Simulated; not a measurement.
# RbCaH3 — core-electron binding energies

Cell: an entry of the Crystallography Open Database (COD) whose atoms were relaxed with PBE, the cell held, repeated to a supercell; a hole's nearest image is 7.9 Å away.

Space group Pm-3m (No. 221); a = 4.5470 Å.

```csv
site,Wyckoff,site symmetry,x,y,z
Rb1,1a,m-3m,0.0000,0.0000,0.0000
Ca5,1b,m-3m,0.5000,0.5000,0.5000
H9,3c,4/mm.m,0.0000,0.5000,0.5000
```

One atom of each set is listed; the run and its k-mesh use a cell of 20 atoms with edges of 7.88, 7.88, 7.88 Å.

Method: Kohn–Sham DFT, PBE, plane waves and PAW, scalar-relativistic, 420 eV cutoff, Γ-centred 3×3×3 k-points, fixed occupations.

Each value is a total-energy difference between the cell with one core hole and the ground state (ΔSCF), counted from the top of the valence band. The cell with the hole is spin-polarised, as the shell with the hole is left with one unpaired spin. The periodic images are corrected with the calculated ε∞ = 3.14.

(1) Give the Rb 3d, Ca 2p lines of each distinct site.

The program doubts some values: the cell is too small to check the potential alignment. Absolute PBE values can be off by an eV or more, and the 3d and 4f lines of heavy atoms by several eV. Multiplets, satellites and widths aren't calculated.

Results:

(1) 

```
 line  atom     first shell  E_B (eV)  j = l + ½ / j = l − ½ (eV)
Rb 3d     1  12 H at 3.22 Å     108.3               107.7 / 109.2
Ca 2p     5   6 H at 2.27 Å     344.2               343.0 / 346.6
```

For p, d and f shells E_B is the weighted mean of the two lines, whose splitting comes from the free atom's Dirac orbitals.

The run behind this (20 atoms in its input) needed 48 s (wall time) on one thread of Intel Xeon Platinum 8259CL (Skylake/Cascade Lake). The command was `dft run input.yaml --threads 1 --pin off --max-ram 2560MiB --backend cpu --events-out ev --progress --plain --runs-dir out`. The host was shared, and the program was a development build.
